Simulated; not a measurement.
B4C: from a trial structure to a relaxed crystal

All numbers below come from DFT PBE, scalar-relativistic, plane waves, PAW. Cutoff 420 eV, Γ-centred k mesh, Gaussian smearing, no spin polarisation in the final step.

The start puts B4C on the sites of a reported PdF4 cell (Fdd2, No. 43), with C in place of Pd, B in place of F, at a guessed volume.

```
B C
1.0
     0.00000    3.94803    2.46376
     3.90617    0.00000    2.46376
     3.90617    3.94803    0.00000
B C
8 2
Direct
  0.78900 0.21100 0.02500
  0.21100 0.78900 0.97500
  0.22500 0.27500 0.46100
  0.27500 0.22500 0.03900
  0.28800 0.69000 0.52800
  0.69000 0.28800 0.49400
  0.72200 0.75600 0.96200
  0.75600 0.72200 0.56000
  0.49500 0.49500 0.00500
  0.24500 0.24500 0.75500
```

Steps on the 6×6×6 mesh (10 atoms). 12 of 23 steps are shown, and the free energy counts from the last. Trial steps that were taken back and renewals of the plane-wave basis can be among the rows.

```csv
step,ΔF (meV/atom),V (Å³/atom),P (GPa),largest force component (eV/Å)
1,1370.4,7.60,-10.81,2.348
3,696.7,6.42,-2.28,2.520
5,531.6,6.31,-1.17,0.948
7,330.6,6.49,-3.12,1.569
9,132.0,6.65,1.09,0.315
11,123.5,6.73,-0.08,0.087
13,118.3,6.90,1.23,0.402
15,46.8,7.27,1.09,0.834
17,7.5,7.27,4.35,0.125
19,4.3,7.42,0.08,0.035
21,0.4,7.48,0.95,0.072
23,0.0,7.52,0.01,0.009
```

A final relaxation ran on a 10×10×10 mesh. The relaxed crystal, Fddd (No. 70):

```cif
data_structure
_symmetry_space_group_name_H-M 'Fddd:1'
_symmetry_Int_Tables_number 70
_cell_length_a 4.7237
_cell_length_b 6.9467
_cell_length_c 9.1591
_cell_angle_alpha 90.000
_cell_angle_beta 90.000
_cell_angle_gamma 90.000
_cell_volume 300.55
loop_
_atom_site_label
_atom_site_type_symbol
_atom_site_symmetry_multiplicity
_atom_site_Wyckoff_symbol
_atom_site_fract_x
_atom_site_fract_y
_atom_site_fract_z
_atom_site_occupancy
B1 B 32 h 0.78528 0.36927 0.41259 1
C1 C 8 a 0.75000 0.75000 0.25000 1
```

```json
{
  "Volume per atom": "7.51 Å³",
  "Density": "2.44 g/cm³",
  "Energy over the elements": "0.58 eV/atom",
  "Gap on the 10×10×10 mesh": "0 eV (a metal)"
}
```

The zero of energy is the elements' standard structures at the same level; no fitted shifts are applied.

The final run used a 10×10×10 mesh on its 10-atom cell and 0.10 eV smearing. The k mesh leaves about 4 meV/atom of noise in metals.

A structure relaxed within its symmetry needn't be a true minimum.

Cost: 5 timed runs behind this (inputs of 4 to 12 atoms) needed 0.82 s to 6.4 min of wall time each (median 13 s), on 1 to 8 threads (processor not recorded). Of these: PBE single point, 13 s on one thread; PBE cell relaxation (2 runs), 2.9 to 6.4 min each on one thread. Launch command of the longest: `dft run input.yaml --threads 1 --pin off --max-ram 2560MiB --backend cpu --events-out ev --progress --plain --runs-dir out`. Each time covers all that its run computed. The program was a development build.
